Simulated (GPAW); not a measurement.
CuO:

```
Cu O
1.0
     2.83633    0.00000    0.00000
    -1.41816    2.45633    0.00000
     0.00000    0.00000    2.76811
Cu O
1 1
Direct
  0.00000 0.00000 0.00000
  0.66667 0.33333 0.50000
```

Measurements of this composition are mostly on another form, of space group No. 15.

| Quantity | Value |
| --- | --- |
| Program | GPAW 26.7.0 |
| Task | relaxation of cell and atoms |
| Functional | RPBE |
| Dispersion | D4 |
| Potentials or basis | the program's PAW data sets (release 1.2.1) made for this functional |
| Cutoff | 800 eV |
| Basis | pw |
| k mesh | 8 × 8 × 7 |
| Occupations | fermi-dirac, width 0.05 eV |
| Spin | no spin polarisation |

At the start: pressure -2.2 GPa; volume 9.64 Å³/atom.

Question: Where does the relaxation end?

Answer: Over 5 steps the energy falls by 5.9 meV/atom and the volume is 9.58 Å³/atom (-0.7 %); space group P-6m2 (No. 187, to 0.05 Å).

Step by step:
```tsv
step	energy change (eV)	largest force (eV/Å)	pressure (GPa)	volume (Å³)
1	0.0000	0.0000	-2.18	19.29
2	-0.0026	0.0000	-1.62	19.23
3	-0.0092	0.0000	1.57	18.95
4	-0.0097	0.0000	1.38	18.98
5	-0.0118	0.0000	0.02	19.15
```

Final structure:
```yaml
crystal:
  lattice:
    - [2.86294, 0.00000, 0.00000]
    - [-1.43147, 2.47937, 0.00000]
    - [0.00000, 0.00000, 2.69824]
  atoms:
    - { symbol: Cu, position: [0.00000, 0.00000, 0.00000] }
    - { symbol: O, position: [0.66667, 0.33333, 0.50000] }
```

Caveat: with this Cu data set, volumes or pressures lay over 1.5 % or 2 GPa off other programs in two to four cells of ten; the real-space grid changes only in steps as the cell moves; an odd number of electrons without spin polarisation forces a metal; a magnetic or distorted state may lie lower; the run has no spin polarisation; pairwise dispersion overbinds metals, which lowers pressure and volume.

Timing: the RPBE+D4 cell relaxation behind this (2 atoms in its input) took 1.7 min on one thread of Arm Neoverse V2. The host was shared with other jobs, which can slow a run.
